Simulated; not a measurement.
## YbGe$_{2}$: reading a single point

```
Ge Yb
1.0
     0.05458    3.99069   -0.17347
     3.97944    0.05458   -0.11042
     2.19917    2.30882   -6.89917
Ge Yb
4 2
Direct
  0.40008 0.41441 0.18274
  0.16852 0.66285 0.65135
  0.32083 0.82184 0.33677
  0.59865 0.58031 0.83310
  0.99592 0.99321 0.01376
  0.73068 0.25705 0.49624
```

Method: PBE, collinear spin; PAW, plane waves to 420 eV, 5×5×3 (shifted by 0.5, 0, 0 steps) mesh, fermi-dirac occupations (width 0.1 eV), atoms fixed.

The state carries no moments; the state need not be the lowest.

Problem. Is it stable against the elements?

Solution. -0.04 eV an atom against the elements' usual phases (free molecules for gases, crystals otherwise, with no correction for O₂ or N₂), too near zero to call. Relaxing would lower it.

Problem. What do density and ELF say about some of the short contacts?

Solution. Ge–Ge at 2.13 Å: least valence density 0.73 e/Å³ and ELF 0.57 there. Yb–Ge at 2.82 Å: least valence density 0.25 e/Å³ and ELF 0.16 there. Both are smooth PAW fields, read partly inside the augmentation spheres.

Problem. Is the cell too large or too small?

Solution. The pressure is 23.4 GPa (compression positive), so with the atoms held at these fractions the cell would first expand; the forces are large, so a full relaxation may end otherwise. The principal stresses 16.2, 21.2, 32.8 GPa differ, so its shape would change too.

Problem. Metal or insulator?

Solution. It is a metal, with about 1.8 states/eV a cell as the mean within 0.25 eV of the Fermi level, mostly Yb f (38 %), Yb d (26 %) and Ge p (22 %).

Problem. Which atom feels the largest force, and which way?

Solution. The largest is on Ge2: 3.40 eV/Å, components (0.20, 2.11, -2.66). It makes 145° with the line to a nearest neighbour, Ge3 at 2.13 Å, pointing away from it.

Origin: a cell with some sites substituted, so it need not be a known compound. Caveats: the input typed no starting moments; the k mesh is coarse if the cell is a metal; atoms or cell far from equilibrium; f levels without a U or exact exchange are poorly placed.

Cost: the run behind this (6 atoms in its input) took 1.8 min of wall time on one thread (processor not recorded). The program was a development build.
